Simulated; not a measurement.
Theory: DFT PBE, scalar-relativistic, plane waves, PAW. All cells share a 420 eV cutoff and Γ-centred k meshes spaced at most about 0.3 Å⁻¹ (2π included). No spin polarisation in the final relaxations.

Energies over the elements count from the elements' standard structures at the same level (F₂ as a molecule), with no fitted energy shifts.

A relaxed structure of TlAgF2 has 19.06 Å³/atom, −1.288 eV/atom against the elements, a gap of 1.25 eV on its mesh:

Space group P-3m1 (No. 164). a = 3.771 Å, b = 3.771 Å, c = 6.191 Å, α = 90.00°, β = 90.00°, γ = 120.00°
```tsv
atom	site	symmetry	x	y	z
Tl	1b	-3m.	0.0000	0.0000	0.5000
Ag	1a	-3m.	0.0000	0.0000	0.0000
F	2d	3m.	0.3333	0.6667	0.2141
```

Q: Predict cell, energy and gap of InAgF2 with the same space group and Wyckoff sites.

A: InAgF2 has a = 3.771 Å, c = 6.015 Å: 18.52 Å³/atom, −1.230 eV/atom against the elements, a gap of 0.23 eV on its mesh. The volume per atom changes by -2.8 % and the formation energy by +0.057 eV/atom (from unrounded values). The gap narrows by 1.02 eV. Covalent radii: Tl 1.45 Å, In 1.42 Å; electronegativities 1.62 and 1.78. In has 6 F at 2.75 Å and 2 Ag at 3.01 Å; around Ag lie 6 F at 2.55 Å and 2 In at 3.01 Å; around F lie 3 Ag at 2.55 Å and 3 In at 2.75 Å.

```yaml
crystal:
  lattice:
    - [3.77124, 0.00000, 0.00000]
    - [-1.88562, 3.26599, 0.00000]
    - [0.00000, 0.00000, 6.01476]
  atoms:
    - { symbol: In, position: [0.00000, 0.00000, 0.00000] }
    - { symbol: Ag, position: [0.00000, 0.00000, 0.50000] }
    - { symbol: F, position: [0.33333, 0.66667, 0.27917] }
    - { symbol: F, position: [0.66667, 0.33333, 0.72083] }
```

The two cells were relaxed from separate starts that ended on the same group and sites; neither need be the stable form of its compound. These runs have no spin–orbit coupling, which can matter for Tl. Kohn–Sham gaps at this level usually fall short of measured ones. The missing spin–orbit coupling can work the other way here. Cells relaxed within their symmetry can be saddle points.

Timing: of two of the runs behind this (PBE cell relaxation; inputs of 4 atoms), the shorter took 13 s of wall time and the longer 23 s, on one thread of Intel Xeon 6975P-C (Granite Rapids). Launch command: `dft run input.yaml --threads 1 --pin off --max-ram 2048MiB --backend cpu --events-out ev --progress --plain --runs-dir out`. The hosts were shared, so the times are rough. The program was a development build.
